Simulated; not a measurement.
This SnGe structure is the end of a relaxation. The cell was found from a structure generator's guess, not taken from experiment.

All numbers below come from an electronic-structure code, DFT PBE, scalar-relativistic, plane waves, PAW. Cutoff 420 eV, Γ-centred mesh, Gaussian smearing, no spin polarisation.

```
Sn Ge
1.0
     3.60520    0.00000    0.00000
     0.00000    3.60520    0.00000
     0.00000    0.00000    3.60520
Sn Ge
1 1
Cartesian
  1.8026 1.8026 1.8026
  0.0000 0.0000 0.0000
```

Energies over the elements count from the elements' standard structures at the same level, with no fitted energy shifts. The references include grey tin.

(1) Find its symmetry and describe it.

(2) How far does it lie from the elements in energy?

(3) Is it a metal?

Answers

(1) Pm-3m (No. 221), the caesium chloride type. Conventional cell: a = 3.605 Å. Sn has 8 Ge at 3.12 Å and 6 Sn at 3.61 Å; Ge is surrounded by 8 Sn at 3.12 Å and 6 Ge at 3.61 Å.

(2) +0.22 eV/atom. A positive value: parting into the elements would lower its energy.

(3) Yes, bands cross the Fermi level on the 16×16×16 mesh.

The last run used a 16×16×16 mesh for its 2-atom cell and Gaussian smearing of 0.10 eV. A structure relaxed within its symmetry needn't be a true minimum.

Wall-clock times with 2 atoms in the input, where recorded: PBE single point, 1.6 s; PBE cell relaxation (3 runs), 5.7 to 31 s each. They ran on one thread of Arm Neoverse V1. The times give a sense of scale, and aren't a controlled comparison. The hosts were shared with other jobs. The program was a development build.
